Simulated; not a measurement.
AlB2-type YSi2

Method: PBE, scalar-relativistic; no spin polarisation; PAW, 420 eV, 10×10×8 k-mesh, Gaussian smearing of 0.05 eV; PAW files: the program's generated set soft_2.

```yaml
crystal:
  lattice:
    - [4.10589, 0.00000, 0.00000]
    - [-2.05295, 3.55581, 0.00000]
    - [0.00000, 0.00000, 3.95538]
  atoms:
    - { symbol: Y, position: [0.00000, 0.00000, 0.00000] }
    - { symbol: Si, position: [0.33333, 0.66667, 0.50000] }
    - { symbol: Si, position: [0.66667, 0.33333, 0.50000] }
```

The Crystallography Open Database holds a cell of this formula and space group, from which this one stands far in volume, proportions or bonds. The database's entry of this formula in the relaxed cell's space group, P6/mmm, has axes of 3.830 × 3.830 × 4.140 Å and 17.53 Å³/atom (1967), the relaxed one 4.106 × 4.106 × 3.955 Å and 19.25.

Which orbitals carry the states at the Fermi level, and how many states are there?

Within 0.1 eV of it: Si 3p 41 %, Y 4d 38 %, Si 3s 18 % (shares among the projected shells). The density of states at the Fermi level is about 2.1 states/eV per cell, averaged over 0.3 eV.

Density of states (tetrahedra, averaged over 0.5 eV; states/eV per cell of 3 atoms; energy in eV from the Fermi level; projections on Löwdin-orthogonalised atomic orbitals, summed over sites):

```
    E  total  Y 4d  Si 3p  Si 3s  Y 5s  Y 4p
-7.60   0.71  0.08   0.31   0.31  0.01  0.01
-7.10   0.50  0.06   0.23   0.20  0.00  0.00
-6.60   0.39  0.05   0.19   0.15  0.00  0.00
-6.10   0.35  0.04   0.19   0.12  0.00  0.00
-5.60   0.65  0.07   0.43   0.10  0.04  0.00
-5.10   0.94  0.09   0.71   0.07  0.05  0.01
-4.60   1.75  0.21   1.36   0.08  0.06  0.02
-4.10   1.52  0.18   1.22   0.05  0.04  0.02
-3.60   1.42  0.20   1.13   0.02  0.04  0.02
-3.10   1.22  0.22   0.93   0.01  0.03  0.02
-2.60   1.49  0.45   0.97   0.01  0.02  0.02
-2.10   1.54  0.66   0.79   0.04  0.01  0.01
-1.60   1.01  0.53   0.39   0.05  0.00  0.00
-1.10   1.13  0.59   0.38   0.10  0.01  0.00
-0.60   0.92  0.26   0.34   0.23  0.03  0.00
-0.10   1.84  0.62   0.71   0.34  0.04  0.01
 0.40   1.31  0.49   0.49   0.20  0.03  0.00
 0.90   1.42  0.60   0.48   0.19  0.04  0.00
 1.40   1.87  0.86   0.51   0.22  0.09  0.00
 1.90   2.03  1.06   0.40   0.14  0.16  0.00
 2.40   2.28  1.17   0.42   0.16  0.21  0.00
 2.90   2.69  1.51   0.48   0.21  0.19  0.00
 3.40   3.31  2.13   0.48   0.23  0.22  0.00
 3.90   3.45  1.99   0.58   0.24  0.25  0.00
 4.40   2.59  1.09   0.62   0.25  0.14  0.00
 4.90   2.67  0.92   0.76   0.18  0.11  0.00
 5.40   1.95  0.59   0.60   0.13  0.11  0.00
 5.90   2.23  0.52   0.62   0.13  0.17  0.00
```

The calculation's cell holds 19 valence electrons, an odd number. Without magnetic order each band takes two, so one stays part-filled and the crystal must be a metal. (Only strong correlation, outside this picture, could make a Mott insulator of it.)

Spin polarisation wasn't tried.

Cost: the PBE single point behind this (3 atoms in its input) took 14 s on 2 threads of Arm Neoverse V1, with a peak memory of 0.39 GiB. Launch command: `dft run input.yaml --threads 2 --pin off --max-ram 2662MiB --backend cpu --events-out ev --progress --plain --runs-dir out`. The host was shared, and the program was a development build.
